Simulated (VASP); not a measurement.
## CaS in VASP 6.6.1, relaxation

INCAR

```
ISIF = 4
LREAL = .FALSE.
LCHARG = .FALSE.
EDIFFG = -5E-3
ISMEAR = -1
SIGMA = 0.02
PSTRESS = -30
NSW = 40
ENCUT = 600
IBRION = 2
NELM = 61
EDIFF = 1E-7
LWAVE = .FALSE.
NBANDS = 15
GGA = PE
PREC = Accurate
LASPH = .TRUE.
```

KPOINTS

```
KPOINTS created by Atomic Simulation Environment
0
Gamma
8 8 8
0 0 0
```

POSCAR

```
Ca S
 1.0000000000000000
     0.0000000000000000    2.8545460000000000    2.8545460000000000
     2.8545460000000000    0.0000000000000000    2.8545460000000000
     2.8545460000000000    2.8545460000000000    0.0000000000000000
 Ca  S
   1   1
Cartesian
  0.0000000000000000  0.0000000000000000  0.0000000000000000
  2.8545460000000000  2.8545460000000000  2.8545460000000000
```

The recommended PBE PAW datasets give the neutral cell 16 valence electrons.

Command

```
mpirun -np 1 vasp_std
```

**Question.** Predict the outcome of this run.

**Answer.** It converged. Results: relaxed cell vector lengths 4.037, 4.037, 4.037 Å; relaxed cell volume 46.52 Å³.

OSZICAR

```
N       E                     dE             d eps       ncg     rms          rms(c)
DAV:   1     0.119037383077E+03    0.11904E+03   -0.84042E+03   870   0.113E+03
DAV:   2    -0.526699311085E+01   -0.12430E+03   -0.11751E+03  1087   0.263E+02
DAV:   3    -0.103679303183E+02   -0.51009E+01   -0.50594E+01  1165   0.512E+01
DAV:   4    -0.106211084861E+02   -0.25318E+00   -0.25307E+00  1278   0.974E+00
DAV:   5    -0.106231011170E+02   -0.19926E-02   -0.19926E-02  1137   0.967E-01    0.504E+00
DAV:   6    -0.103656417865E+02    0.25746E+00   -0.40160E-01  1045   0.326E+00    0.336E+00
DAV:   7    -0.103587307534E+02    0.69110E-02   -0.10805E-01  1107   0.205E+00    0.180E+00
DAV:   8    -0.103657261877E+02   -0.69954E-02   -0.20399E-02   996   0.118E+00    0.336E-01
DAV:   9    -0.103652601828E+02    0.46600E-03   -0.10943E-03  1101   0.319E-01    0.853E-02
DAV:  10    -0.103655224641E+02   -0.26228E-03   -0.30931E-04  1077   0.126E-01    0.274E-02
DAV:  11    -0.103655660915E+02   -0.43627E-04   -0.76659E-05  1024   0.722E-02    0.251E-02
DAV:  12    -0.103655659994E+02    0.92117E-07   -0.42361E-06  1104   0.144E-02    0.563E-03
DAV:  13    -0.103655659336E+02    0.65871E-07   -0.45531E-07  1094   0.478E-03
   1 F= -.11236633E+02 E0= -.11236633E+02  d E =-.112366E+02
```

On sound settings the PBE relaxation ends at 46.74 Å³.

The VASP run behind this (2 atoms in its input) took 31 s of wall time on one MPI rank of Intel Xeon Platinum 8488C. The host was shared, so the time is rough.
